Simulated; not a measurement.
## Run, TlNi2Pb

The input, for the program (plane waves, PAW):

```yaml
crystal:
  lattice:
    - [3.459786, 4.162303, -0.121035]
    - [3.672463, -4.338067, 0.118804]
    - [-1.735724, 0.189153, -5.014636]
  atoms:
    - { symbol: Ni, position: [0.915689, 0.929219, 0.42812] }
    - { symbol: Ni, position: [0.610808, 0.595709, 0.434265] }
    - { symbol: Ni, position: [0.192337, 0.710899, 0.168449] }
    - { symbol: Ni, position: [0.673, 0.174245, 0.099363] }
    - { symbol: Pb, position: [0.119692, 0.145929, 0.01458] }
    - { symbol: Pb, position: [0.663116, 0.634995, 0.032045] }
    - { symbol: Tl, position: [0.588954, 0.017593, 0.628796] }
    - { symbol: Tl, position: [0.027055, 0.510081, 0.62012] }
kpoints:
  mp_grid: { grid: [4, 4, 4], shift: [0.0, 0.5, 0.0] }
magnetization:
  spin_polarized: false
scf:
  occupations: { method: fermi_dirac }
  lower_state_search: "off"
  max_iter: 200
hamiltonian:
  pseudopotentials: { kind: paw }
  xc: pbe
basis:
  ecutwfc: 420
  fft_grid_basis: typed
output:
  forces: true
  stress: true
  eigenvalues: true
  bader: true
  populations: true
  elf: true
  write_potential: true
  volumetric_format: npy
  dos:
    e_range: [-12, 8]
    de: 0.05
    projected: { site_lists: { Ni: [Ni], Pb: [Pb], Tl: [Tl] } }
checkpoint:
  read: saved_state
```

The saved state is an earlier solution for the same cell, perhaps on another mesh. 

Output (shortened):

```
Pseudopotentials: kind: paw
Pseudopotential: Ni, paw, valence charge 18, recommended cutoff 420 eV (normal), Ni.paw
Pseudopotential: Pb, paw, valence charge 14, recommended cutoff 420 eV (normal), Pb.paw
Pseudopotential: Tl, paw, valence charge 13, recommended cutoff 420 eV (normal), Tl.paw
Functional definition: PBE
  exchange = pbe_x(kappa = kappa, mu = beta*pi^2/3)
  correlation = pbe_c(beta = beta)
Crystal: 8 atoms, lattice volume = 151.808 Å³
Basis set: ecut = 420 eV, 2969 PW (Γ), exchange–correlation on 80×80×72 points (8 copies of the dense FFT grid, shifted against one another)
Bands: 76, of which v1, the nominal top of the filled ones, is band 63 counted from 1 (62 counted from 0)
Symmetry: 1 space group operations
Space group: P1 (ITA 1), of the structure as read, at distance tolerance 5.3e-5 Å
k-points: 32 of 64 (time reversal used)
Initial density: read from a saved state, or passed on in memory by an earlier SCF of this step, an earlier step, the calling program or the single point that the run made first
Functional: x = pbe(κ = 0.804, μ = 0.2195), c = pbe(β = 0.0667)
SCF iter   1: F=—  Δρ=2.27e-3  dr2=4.87e-3
SCF iter   2: F=—  Δρ=1.08e-3  dr2=1.25e-3
SCF iter   3: F=—  Δρ=1.54e-4  dr2=7.30e-5
SCF iter   4: F=—  Δρ=7.43e-5  dr2=8.03e-6
SCF iter   5: F=—  Δρ=2.89e-5  dr2=1.05e-6
SCF iter   6: F=—  Δρ=1.34e-5  dr2=3.37e-7
SCF iter   7: F=-70055.3385 eV  Δρ=4.41e-6  dr2=3.95e-8
Free energy (F): -70055.3385 eV
Harris-Foulkes:  -70055.3385 eV  (|F-HF|=1.69e-8)
Internal energy: -70055.1720 eV  (E = F + TS)
E sigma→0 (E₀):  -70055.2553 eV
Entropy (-TS):   -0.1665 eV (-20.812 meV/atom)
Fermi energy:    13.4362 eV
--- Forces (eV/Å), atoms counted from 1 ---
  atom   1  Ni     4.0332     1.9765    -0.3219
  atom   2  Ni    -3.9948     0.6274    -1.8434
  atom   3  Ni     0.1769     0.4840    -0.2513
  atom   4  Ni    -0.6839    -0.6718    -2.4280
  atom   5  Pb     1.0431     1.2220    -0.7584
  atom   6  Pb     0.0363    -0.2555     5.2308
  atom   7  Tl    -1.4848    -4.4999     0.2666
  atom   8  Tl     0.8739     1.1173     0.1056
--- Stress (GPa, compression-positive) ---
        9.3879       2.6673       1.5680
        2.6673       8.7093       4.7462
        1.5680       4.7462      15.8717
  P = ⅓ Tr σ = 11.3230 GPa (113.230 kbar)
--- Löwdin populations: 8 sites ---
  site symbol       q [e]
     0     Ni     17.5956
     1     Ni     17.5901
     2     Ni     17.5827
     3     Ni     17.5725
     4     Pb     14.0445
     5     Pb     14.0714
     6     Tl     13.4331
     7     Tl     13.4476
  spilling = 0.0053 (of n_electrons = 126.0000)
--- Bader charges: 8 sites ---
  site symbol  charge [e]  shift [e]
     0     Ni     -0.1958     0.0007
     1     Ni     -0.1753     0.0004
     2     Ni     -0.1673     0.0005
     3     Ni     -0.1604     0.0006
     4     Pb      0.2663     0.0007
     5     Pb      0.2496     0.0009
     6     Tl      0.1040     0.0016
     7     Tl      0.0789     0.0007
```

Absolute energies hang on the potentials; compare differences alone.

Origin: a cell with some sites substituted, so it need not be a known compound. Caveats: no spin polarisation, so a magnetic state may lie lower; the k mesh is coarse if the cell is a metal; atoms or cell far from equilibrium.

The run behind this (8 atoms in its input) took 63 s on 2 threads (processor not recorded). The program was a development build.
